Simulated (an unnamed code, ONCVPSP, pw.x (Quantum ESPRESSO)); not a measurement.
# pw.x on fcc Zr: one setting changed

Potential: optimised norm-conserving Vanderbilt (ONCV), ONCVPSP 4.0.1.1 (patched build), PBE; core [Ar] 3d10, reference 4s2 4p6 4d2 5s2; waves: 4s+5s: rc 2.20 bohr, ncon 3, nbas 6, qcut 4.6 1/bohr, 2 projectors; 4p: rc 1.75 bohr, ncon 3, nbas 7, qcut 6.7 1/bohr, 2 projectors, debl 3.2 Ha; 4d: rc 2.15 bohr, ncon 3, nbas 7, qcut 6.9 1/bohr, 2 projectors, debl 2.7 Ha; local part: polynomial inside 1.25 bohr (lpopt 5, dvloc0 3 Ha); core correction: Teter function fitted to the true core (icmod 2), fcfact 0.6.

The reference run (k-mesh 13³, cutoffs 50/200 Ry, Fermi–Dirac 0.01 Ry, mixing_beta 0.4, conv_thr 1e-9, no spin) gives 0.41 GPa at 23.229 Å³/atom, where all-electron LAPW gives 0.31 GPa. This run, with its own iteration cap, changes ecutwfc (ecutrho with it) to 3, a wrong or extreme entry chosen on purpose.

```
&control
  calculation='scf', prefix='x', pseudo_dir='./', outdir='./tmp', tstress=.true., disk_io='none'
/
&system
  ibrav=0, nat=1, ntyp=1, ecutwfc=3, ecutrho=12, nbnd=14,
  occupations='smearing', smearing='fd', degauss=0.01
/
&electrons
  conv_thr=1e-09, mixing_beta=0.4, electron_maxstep=70
/
ATOMIC_SPECIES
Zr 1.0 Zr.UPF
CELL_PARAMETERS angstrom
  0.00000000 2.26464521 2.26464521
  2.26464521 0.00000000 2.26464521
  2.26464521 2.26464521 0.00000000
ATOMIC_POSITIONS crystal
Zr 0.0000 0.0000 0.0000
K_POINTS automatic
13 13 13 0 0 0
```

```bash
pw.x < Zr.scf.in > Zr.scf.out
```

How does the run end?

It stops with "memory_report: more bands than PWs!".

```
Message from routine setup:
     using ibrav=0 with symmetry is DISCOURAGED, use correct ibrav instead
     lattice parameter (alat)  =       6.0522  a.u.
     unit-cell volume          =     156.7571 (a.u.)^3
     number of electrons       =        12.00
     number of Kohn-Sham states=           14
     kinetic-energy cutoff     =       3.0000  Ry
     charge density cutoff     =      12.0000  Ry
     scf convergence threshold =      1.0E-09
     Exchange-correlation= PBE
     number of k points=    84  Fermi-Dirac smearing, width (Ry)=  0.0100
     Error in routine memory_report (1):
     more bands than PWs!
```

Run time: one of the runs behind this, made with ONCVPSP, took 3.8 s (wall time) on one thread of Arm Neoverse V2. Launch command: `oncvpsp.x < Zr.dat > Zr.out`. The host was shared with other jobs. Quantum ESPRESSO was version 7.5.
